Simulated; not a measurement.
input.yaml

```yaml
crystal:
  lattice:
    - [3.2429383234, 0.0, 0.0]
    - [-1.6214691617, 2.808466971, 0.0]
    - [0.0, 0.0, 46.5200138893]
  atoms:
    - { symbol: W, position: [0.0, 0.0, 0.4271281014] }
    - { symbol: Se, position: [0.3333333333, 0.6666666667, 0.4645313949] }
    - { symbol: Se, position: [0.6666666667, 0.3333333333, 0.3897248078] }
    - { symbol: W, position: [0.0, 0.0, 0.5728718986] }
    - { symbol: Se, position: [0.6666666667, 0.3333333333, 0.6102751922] }
    - { symbol: Se, position: [0.3333333333, 0.6666666667, 0.5354686051] }
  periodic: [true, true, false]
basis:
  ecutwfc: 420
kpoints:
  mp_grid: { grid: [12, 12, 1] }
  band_path:
    path:
      - [0, 0, 0]
      - [0.5, 0, 0]
      - [0.3333333333333, 0.3333333333333, 0]
      - [0, 0, 0]
    npoints: 8
hamiltonian:
  xc: pbe
  dispersion: d3bj
scf:
  occupations: { method: gaussian, width: 0.1 }
output:
  forces: true
  stress: true
  eigenvalues: true
  write_density: true
  write_potential: true
  elf: true
  volumetric_format: npy
relax:
  adjacent_minimum: "off"
  f_tol: 0.01
  max_steps: 50
  constraints: [{ sites: [0, 3], fix: xy }]
```

Launched with
```bash
dft run input.yaml --threads 2 --pin off --max-ram 5120MiB --backend cpu --events-out ev --progress --plain --runs-dir out
```

The calculation used an electronic-structure code, DFT PBE+D3(BJ), scalar-relativistic, plane waves, PAW.

Abridged output (iterations and final results):

```
SCF iter   1: F=—  HF=-42650.019926 eV  |F-HF|=—  |Δ(HF+E_count)|=         —  Δρ=1.96e-3  dr2=9.37e-2  ethr=1.77e-3  ⟨swp⟩=12.7  Hψ=5841  notcnv=0
SCF iter   2: F=—  HF=-42650.020099 eV  |F-HF|=—  |Δ(HF+E_count)|=   1.73e-4  Δρ=8.92e-4  dr2=1.28e-2  ethr=1.02e-4  ⟨swp⟩=3.1  Hψ=2202  notcnv=0  defer=60
SCF iter   3: F=—  HF=-42650.019058 eV  |F-HF|=—  |Δ(HF+E_count)|=   1.04e-3  Δρ=2.07e-4  dr2=5.80e-4  ethr=1.39e-5  ⟨swp⟩=3.4  Hψ=1739  notcnv=0  defer=60
SCF iter   4: F=—  HF=-42650.018949 eV  |F-HF|=—  |Δ(HF+E_count)|=   1.09e-4  Δρ=7.10e-5  dr2=4.43e-5  ethr=6.30e-7  ⟨swp⟩=3.9  Hψ=2036  notcnv=0  defer=60
SCF iter   5: F=—  HF=-42650.018945 eV  |F-HF|=—  |Δ(HF+E_count)|=   3.90e-6  Δρ=1.95e-5  dr2=3.31e-6  ethr=4.82e-8  ⟨swp⟩=3.6  Hψ=1869  notcnv=0  defer=60
SCF iter   6: F=-42650.018946 eV  HF=-42650.018945 eV  |F-HF|=1.39e-7  |Δ(HF+E_count)|=   7.75e-7  Δρ=4.76e-6  dr2=8.08e-8  ethr=2.72e-9  ⟨swp⟩=29.7  Hψ=13829  notcnv=0
SCF 1 converged in 6 iterations: F = -42650.018946 eV  dr2 = 8.08e-8
  Residual-converged pass: ⟨swp⟩=1.1  Hψ=1141  notcnv=0  max |occ|·‖R‖ = 7.1e-9 eV (tolerance 1.0e-8 eV) dr2=8.08e-8  dr2_onsite=1.14e-8  max |Δocc| = 2.9e-12
relax step   1: F+E_penalty+E_count = -42650.01894552 eV  Δ(F+E_penalty+E_count) = +0.000e0 eV  max|allowed force component| = 2.278e-1 eV/Å  Δτ_max = 0.0000 Å  (6 SCF iters, dr2 threshold 2.50e-6 eV, accepted)
Initial density: handed on by an earlier stage of this run
Initial wavefunctions: those handed on with the density
SCF iter   1: F=—  HF=-42650.062865 eV  |F-HF|=—  |Δ(HF+E_count)|=         —  Δρ=7.98e-3  dr2=3.01e-1  ethr=3.20e-4  ⟨swp⟩=2.4  Hψ=4746  notcnv=0  defer=62
SCF iter   2: F=—  HF=-42650.032181 eV  |F-HF|=—  |Δ(HF+E_count)|=   3.07e-2  Δρ=1.95e-3  dr2=1.78e-2  ethr=3.20e-4  ⟨swp⟩=3.2  Hψ=1927  notcnv=0  defer=62
SCF iter   3: F=—  HF=-42650.026757 eV  |F-HF|=—  |Δ(HF+E_count)|=   5.42e-3  Δρ=5.95e-4  dr2=2.45e-3  ethr=1.93e-5  ⟨swp⟩=3.8  Hψ=2284  notcnv=0  defer=62
SCF iter   4: F=—  HF=-42650.025920 eV  |F-HF|=—  |Δ(HF+E_count)|=   8.37e-4  Δρ=1.15e-4  dr2=1.04e-4  ethr=2.67e-6  ⟨swp⟩=3.5  Hψ=2121  notcnv=0  defer=66
SCF iter   5: F=—  HF=-42650.025918 eV  |F-HF|=—  |Δ(HF+E_count)|=   1.52e-6  Δρ=3.57e-5  dr2=5.84e-6  ethr=1.13e-7  ⟨swp⟩=3.3  Hψ=2015  notcnv=0  defer=66
SCF iter   6: F=-42650.025920 eV  HF=-42650.025920 eV  |F-HF|=2.01e-7  |Δ(HF+E_count)|=   1.40e-6  Δρ=9.36e-6  dr2=4.66e-7  ethr=3.52e-9  ⟨swp⟩=30.7  Hψ=14387  notcnv=0
SCF iter   7: F=-42650.025920 eV  HF=-42650.025920 eV  |F-HF|=6.30e-8  |Δ(HF+E_count)|=   3.59e-7  Δρ=3.06e-6  dr2=6.51e-8  ethr=5.07e-10  ⟨swp⟩=14.8  Hψ=9807  notcnv=0
SCF iter   8: F=-42650.025920 eV  HF=-42650.025920 eV  |F-HF|=6.40e-9  |Δ(HF+E_count)|=   8.27e-8  Δρ=8.68e-7  dr2=4.23e-9  ethr=7.07e-11  ⟨swp⟩=13.1  Hψ=8780  notcnv=0
SCF 2 converged in 8 iterations: F = -42650.025920 eV  dr2 = 4.23e-9
relax step   2: F+E_penalty+E_count = -42650.02592028 eV  Δ(F+E_penalty+E_count) = -6.975e-3 eV  max|allowed force component| = 3.210e-1 eV/Å  Δτ_max = 0.1945 Å  (8 SCF iters, dr2 threshold 3.24e-6 eV, accepted)
SCF iter   1: F=—  HF=-42650.044107 eV  |F-HF|=—  |Δ(HF+E_count)|=         —  Δρ=2.84e-3  dr2=3.86e-2  ethr=3.94e-4  ⟨swp⟩=4.7  Hψ=2437  notcnv=0  defer=63
SCF iter   2: F=—  HF=-42650.038431 eV  |F-HF|=—  |Δ(HF+E_count)|=   5.68e-3  Δρ=7.42e-4  dr2=2.98e-3  ethr=4.19e-5  ⟨swp⟩=3.6  Hψ=2127  notcnv=0  defer=63
SCF iter   3: F=—  HF=-42650.037557 eV  |F-HF|=—  |Δ(HF+E_count)|=   8.74e-4  Δρ=2.22e-4  dr2=4.04e-4  ethr=3.23e-6  ⟨swp⟩=3.4  Hψ=1872  notcnv=0  defer=63
SCF iter   4: F=—  HF=-42650.037465 eV  |F-HF|=—  |Δ(HF+E_count)|=   9.21e-5  Δρ=3.81e-5  dr2=1.21e-5  ethr=4.39e-7  ⟨swp⟩=2.9  Hψ=1646  notcnv=0  defer=63
SCF iter   5: F=-42650.037464 eV  HF=-42650.037464 eV  |F-HF|=4.95e-7  |Δ(HF+E_count)|=   9.69e-7  Δρ=1.58e-5  dr2=1.57e-6  ethr=7.00e-9  ⟨swp⟩=30.9  Hψ=14666  notcnv=0
SCF 3 converged in 5 iterations: F = -42650.037464 eV  dr2 = 1.57e-6
relax step   3: F+E_penalty+E_count = -42650.03746396 eV  Δ(F+E_penalty+E_count) = -1.154e-2 eV  max|allowed force component| = 8.553e-2 eV/Å  Δτ_max = 0.0714 Å  (5 SCF iters, dr2 threshold 6.44e-6 eV, accepted)
SCF iter   1: F=—  HF=-42650.038366 eV  |F-HF|=—  |Δ(HF+E_count)|=         —  Δρ=2.09e-4  dr2=3.87e-4  ethr=1.68e-6  ⟨swp⟩=2.9  Hψ=1959  notcnv=0  defer=62
SCF iter   2: F=—  HF=-42650.038184 eV  |F-HF|=—  |Δ(HF+E_count)|=   1.82e-4  Δρ=1.28e-4  dr2=1.39e-4  ethr=4.21e-7  ⟨swp⟩=3.6  Hψ=1781  notcnv=0  defer=62
SCF iter   3: F=—  HF=-42650.038168 eV  |F-HF|=—  |Δ(HF+E_count)|=   1.68e-5  Δρ=2.15e-5  dr2=4.44e-6  ethr=1.51e-7  ⟨swp⟩=3.4  Hψ=1621  notcnv=0  defer=62
SCF iter   4: F=-42650.038167 eV  HF=-42650.038167 eV  |F-HF|=5.81e-8  |Δ(HF+E_count)|=   9.30e-7  Δρ=5.86e-6  dr2=2.93e-7  ethr=5.65e-10  ⟨swp⟩=27.5  Hψ=13726  notcnv=0
SCF 4 converged in 4 iterations: F = -42650.038167 eV  dr2 = 2.93e-7
relax step   4: F+E_penalty+E_count = -42650.03816666 eV  Δ(F+E_penalty+E_count) = -7.027e-4 eV  max|allowed force component| = 4.190e-3 eV/Å  Δτ_max = 0.0047 Å  (4 SCF iters, dr2 threshold 5.19e-7 eV, accepted)
SCF iter   1: F=—  HF=-42650.038227 eV  |F-HF|=—  |Δ(HF+E_count)|=         —  Δρ=5.90e-6  dr2=2.96e-7  ethr=3.23e-10  ⟨swp⟩=1.0  Hψ=2622  notcnv=0
SCF iter   2: F=—  HF=-42650.038167 eV  |F-HF|=—  |Δ(HF+E_count)|=   6.04e-5  Δρ=5.82e-6  dr2=3.65e-7  ethr=3.22e-10  ⟨swp⟩=3.0  Hψ=2096  notcnv=0
SCF iter   3: F=-42650.038167 eV  HF=-42650.038167 eV  |F-HF|=5.18e-9  |Δ(HF+E_count)|=   3.93e-8  Δρ=5.09e-7  dr2=1.16e-9  ethr=1.09e-10  ⟨swp⟩=15.8  Hψ=11171  notcnv=0
SCF 5 converged in 3 iterations: F = -42650.038167 eV  dr2 = 1.16e-9
relax step   5: F+E_penalty+E_count = -42650.03816682 eV  Δ(F+E_penalty+E_count) = -1.618e-7 eV  max|allowed force component| = 4.006e-3 eV/Å  Δτ_max = 0.0000 Å  (3 SCF iters, accepted)
SCF converged after 3 iterations
Free energy (F): -42650.038167 eV
Harris-Foulkes:  -42650.038167 eV  (|F-HF|=5.18e-9)
Internal energy: -42650.025212 eV  (E = F + TS)
E sigma→0 (E₀):  -42650.031689 eV
Entropy (-TS):   -0.012955 eV (-2.159 meV/atom)
Fermi energy:    -4.349995 eV
--- Per-component energies (eV) ---
  E_band       = -3315.602700
  E_kinetic    = 1378.047216
  E_local      = -619711.277934  (includes V_loc(G=0)·N_el)
  E_nonlocal   = -2378.588913
  E_hartree    = 308822.736135
  E_xc         = -951.915846
  E_vxc        = -872.017484  (∫ρ·V_xc dr)
  E_paw        = -24771.844604  (= ΣΔE_a)
  E_vpaw       = 622.765620  (= ΣTr[D̂ρ^β])
  E_aug_tail   = -0.002553  (compensation charges beyond the density's cutoff)
  E_ewald      = 294965.165632
  E_disp       = -2.344346  (pairwise vdW)
  E_smearing   = -0.012955  (= −TS)
--- Forces (eV/Å), atoms counted from 1 ---
  atom   1  W      0.00000000     0.00000000     0.00400583
  atom   2  Se     0.00000000     0.00000000    -0.00129172
  atom   3  Se     0.00000000     0.00000000    -0.00197630
  atom   4  W      0.00000000     0.00000000    -0.00400583
  atom   5  Se     0.00000000     0.00000000     0.00197630
  atom   6  Se     0.00000000     0.00000000     0.00129172
--- 2D stress c σ (N/m, compression-positive) ---
        0.130029       0.000000       0.000000
        0.000000       0.130029       0.000000
        0.000000       0.000000       0.000000
  P = ½ c Tr σ = 0.1300 N/m
--- Band table (eV; the first three rows and the last of 19) ---
  k-point 0: bands = ["-79.0548", "-79.0548", "-52.6858", "-52.6858", "-52.6858", "-52.6858", "-52.6798", "-52.6798", "-52.6798", "-52.6798", "-52.6547", "-52.6547", "-52.6546", "-52.6546", "-52.6541", "-52.6541", "-52.6541", "-52.6541", "-52.6438", "-52.6431", "-52.6407", "-52.6407", "-43.2973", "-43.2973", "-43.2173", "-43.2173", "-43.2173", "-43.2173", "-19.9587", "-19.8895", "-18.9105", "-18.8038", "-11.6389", "-11.2881", "-8.2021", "-7.5408", "-7.5408", "-7.5331", "-7.5331", "-7.3518", "-5.9636", "-5.4273", "-4.9175", "-4.9175", "-4.9145", "-4.9145", "-3.9381", "-3.9381", "-3.8805", "-3.8805", "-0.8689", "-0.8689", "-0.7765", "-0.7765", "-0.6495", "-0.5945"]
  k-point 1: bands = ["-79.0540", "-79.0540", "-52.6858", "-52.6858", "-52.6855", "-52.6855", "-52.6799", "-52.6798", "-52.6795", "-52.6795", "-52.6549", "-52.6548", "-52.6547", "-52.6547", "-52.6542", "-52.6542", "-52.6541", "-52.6541", "-52.6436", "-52.6429", "-52.6405", "-52.6405", "-43.2937", "-43.2937", "-43.2354", "-43.2354", "-43.2215", "-43.2215", "-19.8458", "-19.7760", "-18.8536", "-18.7490", "-11.4896", "-11.1356", "-8.5614", "-8.1497", "-7.4783", "-7.4694", "-7.3434", "-6.9194", "-6.0248", "-5.7115", "-5.4293", "-5.2672", "-5.2547", "-5.2422", "-4.0441", "-3.8940", "-3.6506", "-3.5994", "-1.4138 (-1.4138°)", "-1.2704 (-1.2704°)", "-0.9406 (-0.9406°)", "-0.8469 (-0.8469°)", "-0.43 ...
  k-point 2: bands = ["-79.0517", "-79.0517", "-52.6859", "-52.6859", "-52.6846", "-52.6845", "-52.6799", "-52.6799", "-52.6786", "-52.6785", "-52.6553", "-52.6552", "-52.6549", "-52.6548", "-52.6546", "-52.6545", "-52.6542", "-52.6542", "-52.6432", "-52.6425", "-52.6401", "-52.6401", "-43.2857", "-43.2857", "-43.2827", "-43.2827", "-43.2330", "-43.2330", "-19.5208", "-19.4493", "-18.6903", "-18.5916", "-11.0687", "-10.7072", "-9.1293", "-8.8416", "-7.4113", "-7.3687", "-7.3562", "-7.2182", "-6.8929", "-6.5348", "-5.7694", "-5.7370", "-5.7179", "-5.4398", "-4.1565", "-3.8809", "-3.3321", "-3.2804", "-2.0951", "-1.7910", "-1.0214 (-1.0214°)", "-0.9232 (-0.9232°)", "0.0262", "0.0627"]
  k-point 18: bands = ["-79.0406", "-79.0406", "-52.6833", "-52.6833", "-52.6826", "-52.6826", "-52.6773", "-52.6773", "-52.6767", "-52.6766", "-52.6564", "-52.6564", "-52.6563", "-52.6563", "-52.6558", "-52.6558", "-52.6551", "-52.6550", "-52.6410", "-52.6403", "-52.6379", "-52.6379", "-43.4020", "-43.4020", "-43.4020", "-43.4020", "-43.2367", "-43.2367", "-17.5635", "-17.4763", "-17.4763", "-17.4249", "-10.4171", "-10.3562", "-10.1165", "-10.0458", "-10.0441", "-10.0050", "-8.7528", "-8.5992", "-8.4763", "-8.3378", "-8.3374", "-7.9974", "-4.0984", "-4.0454", "-3.8550", "-3.8338", "-3.1985", "-3.1931", "-1.2159", "-1.1677", "-0.8202", "-0.7051", "0.0172", "0.7939"]
  ° read free of the cell's end (the report's vacuum.weakly_bound_levels)
--- Relaxed structure (5 steps of the walk, 5 accepted, 0 SCFs on fresh bases) ---
  F+E_penalty+E_count = -42650.03816682 eV   max|allowed force component| = 4.006e-3 eV/Å
  cell:  # Å, volume = 423.6896 Å³
    - [3.24293832, 0.0, 0.0]
    - [-1.62146916, 2.80846697, 0.0]
    - [0.0, 0.0, 46.5200138893]
  atoms:
    - { symbol: W, position: [0.0, 0.0, 0.42466101] }
    - { symbol: Se, position: [0.33333333, 0.66666666, 0.46198637] }
    - { symbol: Se, position: [0.66666666, 0.33333333, 0.38730997] }
    - { symbol: W, position: [0.0, 0.0, 0.57533898] }
    - { symbol: Se, position: [0.66666666, 0.33333333, 0.61269002] }
    - { symbol: Se, position: [0.33333333, 0.66666666, 0.53801362] }
```

The relaxation met its thresholds.

It took 74 s on 2 threads of Intel(R) Xeon(R) 6975P-C (Granite Rapids), with other jobs on the host, peak memory 0.99 GiB.

Spin–orbit coupling is left out, which can shift energies with elements as heavy as these.